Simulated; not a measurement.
**Calculated with an electronic-structure code: K₃As, single run**

The input file (plane waves):

```yaml
crystal:
  lattice:
    - [5.595404, 0.0, 0.0]
    - [-2.797702, 4.845765, 0.0]
    - [0.0, 0.0, 9.775311]
  atoms:
    - { symbol: As, position: [0.3333, 0.6667, 0.25] }
    - { symbol: As, position: [0.6666, 0.3333, 0.75] }
    - { symbol: K, position: [0.0, 0.0, 0.25] }
    - { symbol: K, position: [0.0, 0.0, 0.75] }
    - { symbol: K, position: [0.3333, 0.6667, 0.5833] }
    - { symbol: K, position: [0.6666, 0.3333, 0.0833] }
    - { symbol: K, position: [0.3333, 0.6667, 0.9167] }
    - { symbol: K, position: [0.6667, 0.3334, 0.4167] }
  symmetry: { tolerance: 0.0003 }
kpoints:
  mp_grid: { grid: [4, 4, 2], shift: [0, 0, 0] }
magnetization:
  spin_polarized: false
scf:
  occupation: { method: fermi_dirac }
  max_iter: 80
hamiltonian:
  pseudopotentials: { kind: paw }
  xc: pbe
basis:
  ecutwfc: 420
output:
  forces: true
  stress: true
  eigenvalues: true
```

Launch command:

```bash
dft run input.yaml --threads 1 --pin off --max-ram 2560MiB --backend cpu --events-out ev --progress --plain --runs-dir out
```

Origin of the cell: a known structure type with other elements, at an estimated volume, so it need not be a known compound.

Output:

```
Error: YAML parse error: error: line 21 column 3: unknown field `occupation`, expected one of max_iter, algorithm, n_extra_bands, self_checks, convergence, lower_state_search, omitted_lower_state_checks, lower_solution_reach, mixing, occupations, eigensolver, initial_density, exx
  --> <input>:21:3
   |
19 |   spin_polarized: false
20 | scf:
21 |   occupation: { method: fermi_dirac }
   |   ^ unknown field `occupation`, expected one of max_iter, algorithm, n_extra_bands, self_checks, convergence, lower_state_search, omitted_lower_state_checks, lower_solution_reach, mixing, occupations, eigensolver, initial_density, exx
22 |   max_iter: 80
23 | hamiltonian:
   |
```

What is wrong with this input?

It holds a misspelt key: `scf.occupations` typed as occupation. The program refused the input.

Time and hardware: the run behind this (8 atoms in its input) lasted 0.04 s of wall time on one thread of Intel Xeon 6975P-C (Granite Rapids). The host was shared, so the time is rough. The program was a development build.
